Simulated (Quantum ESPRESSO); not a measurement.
# Na6BI3 (Fm-3m) in Quantum ESPRESSO: reference runs

How does Na6BI3 come out in PBE? The cell is run as given.

Everything below comes from runs of Quantum ESPRESSO 7.5. Logs are shortened: lines on timing, memory, paths and dates and some standing lists are left out, and cuts for length are marked.

### 1 Starting point

The structure is cubic, space group Fm-3m (No. 225). Conventional cell: a = 10.732 Å, b = 10.732 Å, c = 10.732 Å, α = 90.00°, β = 90.00°, γ = 90.00°. Na (site symmetry 4mm) is surrounded by 1 B at 2.52 Å and 1 I at 2.84 Å. B (site symmetry m-3m) has 6 Na at 2.52 Å as nearest neighbours. I (site symmetry -43m) has 12 Na at 3.80 Å as nearest neighbours. I (site symmetry m-3m) is surrounded by 6 Na at 2.84 Å.

The cell was built by a generator and needn't be a form met in nature.

### 2 Single point, PBE

pw.in reads:

```
&CONTROL
  calculation = 'scf'
  prefix = 'pwscf'
  outdir = './tmp'
  pseudo_dir = './pseudo'
  tprnfor = .true.
  tstress = .true.
  disk_io = 'nowf'
/
&SYSTEM
  ibrav = 0
  nat = 10
  ntyp = 3
  ecutwfc = 55
  ecutrho = 440
  nbnd = 51
  occupations = 'smearing'
  smearing = 'fd'
  degauss = 0.00367493
/
&ELECTRONS
  conv_thr = 2d-09
  electron_maxstep = 120
  mixing_beta = 0.5
/
ATOMIC_SPECIES
Na    22.9898 na_pbe_v1.5.uspp.F.UPF
B     10.8100 b_pbe_v1.4.uspp.F.UPF
I    126.9045 I.pbe-n-kjpaw_psl.0.2.UPF
CELL_PARAMETERS angstrom
   0.0000000000    5.3659951500    5.3659951500
   5.3659951500    0.0000000000    5.3659951500
   5.3659951500    5.3659951500    0.0000000000
ATOMIC_POSITIONS crystal
Na     0.7650310000    0.2349690000    0.2349690000
Na     0.2349690000    0.2349690000    0.7650310000
Na     0.2349690000    0.7650310000    0.7650310000
Na     0.2349690000    0.7650310000    0.2349690000
Na     0.7650310000    0.2349690000    0.7650310000
Na     0.7650310000    0.7650310000    0.2349690000
B      0.0000000000    0.0000000000    0.0000000000
I      0.7500000000    0.7500000000    0.7500000000
I      0.2500000000    0.2500000000    0.2500000000
I      0.5000000000    0.5000000000    0.5000000000
K_POINTS automatic
5 5 5 0 0 0
```

Potentials or basis: SSSP 1.3 efficiency PBE.

Launch:

```console
OMP_NUM_THREADS=1 pw.x -in pw.in > pw.out
```

pw.out:

```text
This program is part of the open-source Quantum ESPRESSO suite
     for quantum simulation of materials; please cite
         "P. Giannozzi et al., J. Phys.:Condens. Matter 21 395502 (2009);
         "P. Giannozzi et al., J. Phys.:Condens. Matter 29 465901 (2017);
         "P. Giannozzi et al., J. Chem. Phys. 152 154105 (2020);
     in publications or presentations arising from this work. More details at

     Message from routine setup:
     using ibrav=0 with symmetry is DISCOURAGED, use correct ibrav instead

     G-vector sticks info
     --------------------
     sticks:   dense  smooth     PW     G-vecs:    dense   smooth      PW
     Sum        6217    3115    847               325147   115147   16529

     Using Slab Decomposition

     bravais-lattice index     =            0
     lattice parameter (alat)  =      14.3405  a.u.
     unit-cell volume          =    2085.3426 (a.u.)^3
     number of atoms/cell      =           10
     number of atomic types    =            3
     number of electrons       =        78.00
     number of Kohn-Sham states=           51
     kinetic-energy cutoff     =      55.0000  Ry
     charge density cutoff     =     440.0000  Ry
     scf convergence threshold =      2.0E-09
     mixing beta               =       0.5000
     number of iterations used =            8  plain     mixing
     Exchange-correlation= SLA  PW   PBX  PBC
                           (   1   4   3   4   0   0   0)

     celldm(1)=  14.340495  celldm(2)=   0.000000  celldm(3)=   0.000000
     celldm(4)=   0.000000  celldm(5)=   0.000000  celldm(6)=   0.000000

     crystal axes: (cart. coord. in units of alat)
               a(1) = (   0.000000   0.707107   0.707107 )
               a(2) = (   0.707107   0.000000   0.707107 )
               a(3) = (   0.707107   0.707107   0.000000 )

     reciprocal axes: (cart. coord. in units 2 pi/alat)
               b(1) = ( -0.707107  0.707107  0.707107 )
               b(2) = (  0.707107 -0.707107  0.707107 )
               b(3) = (  0.707107  0.707107 -0.707107 )

     PseudoPot. # 1 for Na read from file:
     na_pbe_v1.5.uspp.F.UPF
     Pseudo is Ultrasoft, Zval =  9.0
     Generated by new atomic code, or converted to UPF format
     Using radial grid of  819 points,  5 beta functions with:
                l(1) =   0
                l(2) =   0
                l(3) =   1
                l(4) =   1
                l(5) =   2
     Q(r) pseudized with  8 coefficients,  rinner =    1.250   1.250   1.250
                                                       1.250   1.250

     PseudoPot. # 2 for B  read from file:
     b_pbe_v1.4.uspp.F.UPF
     Pseudo is Ultrasoft + core correction, Zval =  3.0
     Generated by new atomic code, or converted to UPF format
     Using radial grid of  781 points,  4 beta functions with:
                l(1) =   0
                l(2) =   0
                l(3) =   1
                l(4) =   1
     Q(r) pseudized with  8 coefficients,  rinner =    1.100   1.100   1.100

     PseudoPot. # 3 for I  read from file:
     I.pbe-n-kjpaw_psl.0.2.UPF
     Pseudo is Projector augmented-wave + core cor, Zval =  7.0
     Generated using "atomic" code by A. Dal Corso  v.5.0.99 svn rev. 10869
     Shape of augmentation charge: PSQ
     Using radial grid of 1247 points,  4 beta functions with:
                l(1) =   0
                l(2) =   0
                l(3) =   1
                l(4) =   1
     Q(r) pseudized with 0 coefficients

     atomic species   valence    mass     pseudopotential
     Na                9.00    22.98980     Na( 1.00)
     B                 3.00    10.81000     B ( 1.00)
     I                 7.00   126.90450     I ( 1.00)

     48 Sym. Ops., with inversion, found

   Cartesian axes

     site n.     atom                  positions (alat units)
         1        Na     tau(   1) = (   0.3322963   0.7071068   0.7071068  )
         2        Na     tau(   2) = (   0.7071068   0.7071068   0.3322963  )
         3        Na     tau(   3) = (   1.0819172   0.7071068   0.7071068  )
         4        Na     tau(   4) = (   0.7071068   0.3322963   0.7071068  )
         5        Na     tau(   5) = (   0.7071068   1.0819172   0.7071068  )
         6        Na     tau(   6) = (   0.7071068   0.7071068   1.0819172  )
         7        B      tau(   7) = (   0.0000000   0.0000000   0.0000000  )
         8        I      tau(   8) = (   1.0606602   1.0606602   1.0606602  )
         9        I      tau(   9) = (   0.3535534   0.3535534   0.3535534  )
        10        I      tau(  10) = (   0.7071068   0.7071068   0.7071068  )

     number of k points=    10  Fermi-Dirac smearing, width (Ry)=  0.0037
                       cart. coord. in units 2pi/alat
        k(    1) = (   0.0000000   0.0000000   0.0000000), wk =   0.0160000
        k(    2) = (   0.1414214   0.1414214  -0.1414214), wk =   0.1280000
        k(    3) = (   0.2828427   0.2828427  -0.2828427), wk =   0.1280000
        k(    4) = (   0.2828427  -0.0000000   0.0000000), wk =   0.0960000
        k(    5) = (   0.4242641   0.1414214  -0.1414214), wk =   0.3840000
        k(    6) = (  -0.1414214  -0.4242641   0.4242641), wk =   0.3840000
        k(    7) = (   0.0000000  -0.2828427   0.2828427), wk =   0.1920000
        k(    8) = (   0.5656854  -0.0000000   0.0000000), wk =   0.0960000
        k(    9) = (   0.0000000  -0.5656854   0.5656854), wk =   0.1920000
        k(   10) = (  -0.1414214  -0.4242641   0.7071068), wk =   0.3840000

     Dense  grid:   325147 G-vectors     FFT dimensions: (  96,  96,  96)

     Smooth grid:   115147 G-vectors     FFT dimensions: (  72,  72,  72)

     Initial potential from superposition of free atoms

     starting charge      77.9617, renormalised to      78.0000
     Starting wfcs are   46 randomized atomic wfcs +    5 random wfcs

     Self-consistent Calculation

     iteration #  1     ecut=    55.00 Ry     beta= 0.50
     Davidson diagonalization with overlap
     ethr =  1.00E-02,  avg # of iterations =  5.7

     total energy              =   -1714.94312603 Ry
     estimated scf accuracy    <       1.08344886 Ry

     iteration #  2     ecut=    55.00 Ry     beta= 0.50
     Davidson diagonalization with overlap
     ethr =  1.39E-03,  avg # of iterations =  5.2

     total energy              =   -1715.16675941 Ry
     estimated scf accuracy    <       1.20989294 Ry

     iteration #  3     ecut=    55.00 Ry     beta= 0.50
     Davidson diagonalization with overlap
     ethr =  1.39E-03,  avg # of iterations =  2.7
[... 50 lines left out ...]
     total energy              =   -1715.38552044 Ry
     estimated scf accuracy    <       0.00000007 Ry

     iteration # 11     ecut=    55.00 Ry     beta= 0.50
     Davidson diagonalization with overlap
     ethr =  8.62E-11,  avg # of iterations =  2.0

     total energy              =   -1715.38552044 Ry
     estimated scf accuracy    <       0.00000001 Ry

     iteration # 12     ecut=    55.00 Ry     beta= 0.50
     Davidson diagonalization with overlap
     ethr =  1.92E-11,  avg # of iterations =  3.3

     End of self-consistent calculation

          k = 0.0000 0.0000 0.0000 ( 14331 PWs)   bands (ev):

   -49.0343 -49.0329 -49.0329 -49.0329 -49.0321 -49.0321 -20.9856 -20.9776
   -20.9776 -20.9776 -20.9763 -20.9763 -20.9763 -20.9649 -20.9649 -20.9649
   -20.9566 -20.9566 -20.9566 -20.9433 -20.9433 -20.9433 -20.9358 -20.9358
   -11.0107  -9.4375  -9.3800  -1.3853  -1.3196  -1.3196  -1.3196   0.1121
     0.1121   0.1121   0.5968   0.5968   0.5968   3.7158   3.7158   3.7158
     4.2692   5.6675   5.6675   7.3311   7.3311   7.3312   7.8666   7.8666
     7.8666   8.8110   8.8111

          k = 0.1414 0.1414-0.1414 ( 14329 PWs)   bands (ev):

   -49.0342 -49.0329 -49.0328 -49.0328 -49.0322 -49.0322 -20.9828 -20.9770
   -20.9768 -20.9768 -20.9762 -20.9748 -20.9748 -20.9653 -20.9653 -20.9643
   -20.9574 -20.9574 -20.9571 -20.9469 -20.9431 -20.9431 -20.9370 -20.9370
   -11.0086  -9.4334  -9.3858  -1.5152  -1.3359  -1.3359  -1.2309   0.1566
     0.1566   0.2062   0.5556   0.5623   0.5623   3.4957   3.7136   3.7136
     4.9090   5.9716   5.9716   6.7044   7.1798   7.1798   7.5090   7.8842
     7.8842   8.3891   8.3891

          k = 0.2828 0.2828-0.2828 ( 14377 PWs)   bands (ev):

   -49.0341 -49.0331 -49.0327 -49.0327 -49.0322 -49.0322 -20.9790 -20.9774
   -20.9752 -20.9752 -20.9724 -20.9724 -20.9713 -20.9659 -20.9659 -20.9632
   -20.9593 -20.9593 -20.9583 -20.9553 -20.9422 -20.9422 -20.9394 -20.9394
   -11.0050  -9.4206  -9.4014  -1.6703  -1.3606  -1.3606  -1.0893   0.2304
     0.2304   0.2539   0.5031   0.5049   0.5049   3.5650   3.7225   3.7225
     5.7583   6.3626   6.6695   6.6695   6.6783   7.0447   7.0448   7.6119
     7.6119   7.7929   7.8020

          k = 0.2828-0.0000 0.0000 ( 14344 PWs)   bands (ev):

   -49.0342 -49.0329 -49.0329 -49.0329 -49.0322 -49.0321 -20.9816 -20.9776
   -20.9761 -20.9761 -20.9752 -20.9752 -20.9747 -20.9652 -20.9652 -20.9649
   -20.9579 -20.9579 -20.9566 -20.9458 -20.9440 -20.9440 -20.9391 -20.9358
   -11.0078  -9.4329  -9.3868  -1.4817  -1.3653  -1.3653  -1.2471   0.1554
     0.1554   0.2777   0.4424   0.6178   0.6178   3.3489   3.7782   3.7782
     5.0807   5.8693   6.2329   6.5123   7.0386   7.1041   7.1041   8.1459
     8.1459   8.6490   8.6490

          k = 0.4243 0.1414-0.1414 ( 14376 PWs)   bands (ev):

   -49.0341 -49.0330 -49.0328 -49.0328 -49.0323 -49.0322 -20.9778 -20.9766
   -20.9756 -20.9745 -20.9733 -20.9730 -20.9719 -20.9663 -20.9656 -20.9641
   -20.9597 -20.9594 -20.9573 -20.9521 -20.9442 -20.9432 -20.9419 -20.9368
   -11.0048  -9.4249  -9.3972  -1.6148  -1.3941  -1.3452  -1.1878   0.1771
     0.2225   0.3368   0.4602   0.5681   0.5766   3.4321   3.8039   3.8057
     5.7151   5.9935   6.3124   6.4078   6.8021   7.0119   7.1601   7.8549
     7.8884   8.1904   8.2333

          k =-0.1414-0.4243 0.4243 ( 14382 PWs)   bands (ev):

   -49.0340 -49.0331 -49.0328 -49.0327 -49.0323 -49.0322 -20.9769 -20.9766
   -20.9748 -20.9743 -20.9723 -20.9714 -20.9694 -20.9659 -20.9658 -20.9641
   -20.9599 -20.9593 -20.9587 -20.9569 -20.9450 -20.9429 -20.9399 -20.9391
   -11.0036  -9.4136  -9.4094  -1.6869  -1.3839  -1.3592  -1.1032   0.0780
     0.3040   0.3581   0.4590   0.5134   0.5972   3.6422   3.7261   3.7645
     5.8009   6.1179   6.3253   6.7162   6.7838   7.2903   7.3850   7.4307
     7.6603   7.7038   7.9220

          k = 0.0000-0.2828 0.2828 ( 14341 PWs)   bands (ev):

   -49.0341 -49.0330 -49.0329 -49.0327 -49.0322 -49.0322 -20.9792 -20.9764
   -20.9763 -20.9759 -20.9743 -20.9737 -20.9726 -20.9664 -20.9653 -20.9640
   -20.9589 -20.9582 -20.9577 -20.9507 -20.9448 -20.9418 -20.9396 -20.9375
   -11.0059  -9.4270  -9.3942  -1.6062  -1.3696  -1.3484  -1.1696   0.1758
     0.2597   0.3291   0.4172   0.4532   0.6332   3.4952   3.7045   3.7988
     5.4023   6.1734   6.2943   6.5907   6.6302   7.0196   7.6179   7.6734
     7.9534   7.9803   8.1081

          k = 0.5657-0.0000 0.0000 ( 14368 PWs)   bands (ev):

   -49.0340 -49.0329 -49.0329 -49.0329 -49.0324 -49.0321 -20.9777 -20.9733
   -20.9733 -20.9732 -20.9730 -20.9730 -20.9714 -20.9660 -20.9660 -20.9650
   -20.9608 -20.9608 -20.9566 -20.9503 -20.9467 -20.9453 -20.9453 -20.9358
   -11.0032  -9.4253  -9.3978  -1.5088  -1.4354  -1.4354  -1.2687   0.1982
     0.2671   0.2671   0.5908   0.5958   0.5958   3.3801   3.9014   3.9014
     5.4800   5.9424   6.2645   6.4368   6.9210   6.9210   6.9552   7.5858
     8.4005   8.4006   8.7493

          k = 0.0000-0.5657 0.5657 ( 14371 PWs)   bands (ev):

   -49.0340 -49.0329 -49.0329 -49.0328 -49.0324 -49.0322 -20.9771 -20.9739
   -20.9734 -20.9728 -20.9720 -20.9713 -20.9701 -20.9660 -20.9654 -20.9654
   -20.9610 -20.9606 -20.9573 -20.9546 -20.9480 -20.9449 -20.9429 -20.9368
   -11.0025  -9.4195  -9.4043  -1.6444  -1.4293  -1.3062  -1.2476   0.0285
     0.3112   0.3995   0.5299   0.5698   0.6392   3.5222   3.8353   3.8746
     5.5008   5.9193   6.4807   6.6872   6.7158   7.0815   7.1566   7.3143
     8.0981   8.2988   8.4062

          k =-0.1414-0.4243 0.7071 ( 14355 PWs)   bands (ev):

   -49.0340 -49.0330 -49.0329 -49.0328 -49.0323 -49.0322 -20.9762 -20.9752
   -20.9746 -20.9730 -20.9725 -20.9714 -20.9699 -20.9659 -20.9658 -20.9649
   -20.9608 -20.9595 -20.9579 -20.9552 -20.9463 -20.9458 -20.9405 -20.9379
   -11.0029  -9.4173  -9.4061  -1.6747  -1.3836  -1.3507  -1.1758  -0.0020
     0.3565   0.4064   0.4584   0.5747   0.6150   3.5686   3.7564   3.8491
     5.8205   5.9465   6.1337   6.5203   6.9944   7.1808   7.2860   7.7330
     7.7367   7.8409   8.1812

     the Fermi energy is     3.7849 ev

!    total energy              =   -1715.38552045 Ry
     estimated scf accuracy    <          1.7E-09 Ry
     smearing contrib. (-TS)   =      -0.00901725 Ry
     internal energy E=F+TS    =   -1715.37650319 Ry

     The total energy is F=E-TS. E is the sum of the following terms:
     one-electron contribution =    -523.94421120 Ry
     hartree contribution      =     279.81105880 Ry
     xc contribution           =    -214.30419002 Ry
     ewald contribution        =    -295.35329396 Ry
     one-center paw contrib.   =    -961.58586682 Ry

     convergence has been achieved in  12 iterations

     Forces acting on atoms (cartesian axes, Ry/au):

     atom    1 type  1   force =    -0.01813536   -0.00000000    0.00000000
     atom    2 type  1   force =     0.00000000   -0.00000000   -0.01813536
     atom    3 type  1   force =     0.01813536   -0.00000000    0.00000000
     atom    4 type  1   force =    -0.00000000   -0.01813536    0.00000000
     atom    5 type  1   force =     0.00000000    0.01813536   -0.00000000
     atom    6 type  1   force =    -0.00000000    0.00000000    0.01813536
     atom    7 type  2   force =    -0.00000000   -0.00000000    0.00000000
     atom    8 type  3   force =     0.00000000   -0.00000000   -0.00000000
     atom    9 type  3   force =    -0.00000000    0.00000000    0.00000000
     atom   10 type  3   force =     0.00000000   -0.00000000   -0.00000000

     Total force =     0.044422     Total SCF correction =     0.000045

     Computing stress (Cartesian axis) and pressure

          total   stress  (Ry/bohr**3)                   (kbar)     P=       22.12
   0.00015039   0.00000000   0.00000000           22.12        0.00        0.00
   0.00000000   0.00015039   0.00000000            0.00       22.12        0.00
   0.00000000   0.00000000   0.00015039            0.00        0.00       22.12

=------------------------------------------------------------------------------=
   JOB DONE.
=------------------------------------------------------------------------------=
```

Run time: 3.2 min. Hardware: 1 thread of Intel Xeon Platinum 8488C (Sapphire Rapids), shared host; peak memory 0.89 GiB.

Results:

| Quantity | Value |
| --- | --- |
| Free energy | -23339.0090 eV |
| Pressure | 2.2 GPa |
| Largest force | 0.466 eV/Å |
| Band gap on the k mesh | none (metal or under the smearing width) |

Forces on the atoms (eV/Å):
```
Na  -0.466  0.000  0.000
Na   0.000  0.000 -0.466
Na   0.466  0.000  0.000
Na   0.000 -0.466  0.000
Na   0.000  0.466  0.000
Na   0.000  0.000  0.466
B    0.000  0.000  0.000
I    0.000  0.000  0.000
I    0.000  0.000  0.000
I    0.000  0.000  0.000
```

Levels at points of the mesh, in eV from the Fermi level:
| k point | band 37 | band 38 | band 39 | band 40 | band 41 | band 42 |
| --- | --- | --- | --- | --- | --- | --- |
| (0.00, 0.00, 0.00) | -3.19 | -0.07 | -0.07 | -0.07 | 0.48 | 1.88 |

The run has no spin-orbit coupling, so splittings on I are missing.
